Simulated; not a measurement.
Level of theory: DFT PBE, scalar-relativistic, plane waves, PAW. Cutoff 420 eV, Γ-centred 18×18×1 mesh (3-atom cell), Gaussian smearing of 0.10 eV, no spin polarisation.

The zero of energy is the elements' standard structures at the same level; no fitted shifts are applied.

Question: Propose a candidate for a two-dimensional metal made of Se and Ta, with a formation energy near −0.79 eV/atom and about 3.5 Å² per atom, in a cell of 3 atoms.

Answer: TaSe2, layer group p-3m1 (No. 72). This is a two-dimensional sheet: the third axis spans vacuum and isn't periodic. Ta at height 1.65 Å has 6 Se at 2.61 Å; Se at height 3.30 Å has 3 Ta at 2.61 Å.

```xyz
3
Lattice="3.5021 0.0000 0.0000 -1.7511 3.0329 0.0000 0.0000 0.0000 29.6107" Properties=species:S:1:pos:R:3 pbc="T T F"
Ta    0.0000    0.0000    8.5000
Se    0.0000    2.0219   10.1512
Se    1.7511    1.0110    6.8488
```

- Area per atom: 3.54 Å²
- Thickness between the outermost nuclei: 3.30 Å
- Energy over the elements: −0.79 eV/atom
- Gap on the 18×18×1 mesh of the 3-atom cell: 0 eV (a metal)

The structure comes from a generated guess, relaxed at this level; another structure or a mixture of phases may lie lower. The answer needn't be unique; the calculation gave this one.

Spin–orbit coupling, which can matter for Ta, is left out. An odd number of electrons in the primitive cell allows no gap without spin; a larger cell or a magnetic state could open one. The reference form of Se is held partly by dispersion forces, which this level lacks. A structure relaxed within its symmetry needn't be a true minimum.

Wall-clock times with 3 atoms in the input, where recorded: PBE single point (3 runs), 4.7 to 23 s each; PBE cell relaxation (2 runs), 38 s to 1.9 min each. They ran on one thread of Arm Neoverse V2. Launch command: `dft run input.yaml --threads 1 --pin off --max-ram 2560MiB --backend cpu --events-out ev --progress --plain --runs-dir out`. The times give a sense of scale, and aren't a controlled comparison. The hosts were shared with other jobs. The program was a development build.
